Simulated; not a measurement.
Relaxed sheet of TiO₂ (a trial structure of the 1H type), cell area A = 7.134 Å²:

```yaml
crystal:
  lattice:
    - [2.87015, 0.00000, 0.00000]
    - [-1.43507, 2.48562, 0.00000]
    - [0.00000, 0.00000, 32.00000]
  periodic: [true, true, false]
  atoms:
    - { symbol: Ti, position: [0.00000, 0.00000, 0.50000] }
    - { symbol: O, position: [0.33333, 0.66667, 0.53523] }
    - { symbol: O, position: [0.33333, 0.66667, 0.46477] }
```

Level of theory: DFT PBE+D3(BJ), scalar-relativistic, plane waves, PAW. Plane waves to 420 eV, a k mesh through Γ of 12×12×1 on the computed 3-atom cell and Gaussian smearing (0.02 eV); no spin polarisation. The sheet is isolated along c (Coulomb cut-off).

Under strain along x with y held, atoms relaxed, stress positive in compression; ΔE is the free energy at this smearing, of which the stress is the derivative:

```
strain (%)  σxx (N/m)  σyy (N/m)  ΔE (meV/cell) thickness (Å)
        -2      3.737      1.555          16.34          2.263
        +2     -3.274     -1.474          14.96          2.247
```

Task: Which in-plane elastic constants follow from the stresses?

Result: Central differences over Δε = 0.04 give C11 = 175.3 N/m from the stress along the strain and C12 = 75.7 N/m from the stress across it. The sheet is hexagonal, so C22 = C11: Poisson's ratio is C12/C11 = 0.43, Young's modulus (C11² − C12²)/C11 = 143 N/m and the shear modulus (C11 − C12)/2 = 49.8 N/m.

Task: Do the energies agree?

Result: The second difference [ΔE(−ε) + ΔE(+ε)]/(A·ε²) = (16.34 + 14.96) meV/(7.134 Å² × 0.0004) × 16.02 N/m per eV/Å² = 175.7 N/m should equal C11 = 175.3 N/m; they differ by 0.3 %, so the two routes agree. The stress in compression and in tension differ in size because of the third-order constants.

Task: The unstrained thickness between the outer atoms is 2.255 Å. How does it respond?

Result: d ln t/dε = (2.247 − 2.263)/(2.255 × 0.04) = -0.18: the sheet thins as it is stretched, as its bonds turn towards the plane.

Task: The gap on the k mesh is 1.287 eV at −2 %, 1.243 eV unstrained and 1.163 eV at +2 %. What is its slope?

Result: On the stretched side -40 meV a percent, on the compressed side -22 meV a percent. The slopes differ in sign or size, which suggests that different band extrema set the gap on the two sides.

Wall-clock times with 3 atoms in the input, where recorded: PBE+D3(BJ) cell relaxation, 9.1 s on 2 threads of Arm Neoverse V2; PBE+D3(BJ) relaxation (3 runs), 33 to 52 s each on 2 threads of Arm Neoverse V1. Launch command: `dft run input.yaml --threads 2 --pin off --max-ram 5120MiB --backend cpu --events-out ev --progress --plain --runs-dir out`. Each time covers all that its run computed. The hosts were shared, so the times are rough. The program was a development build.
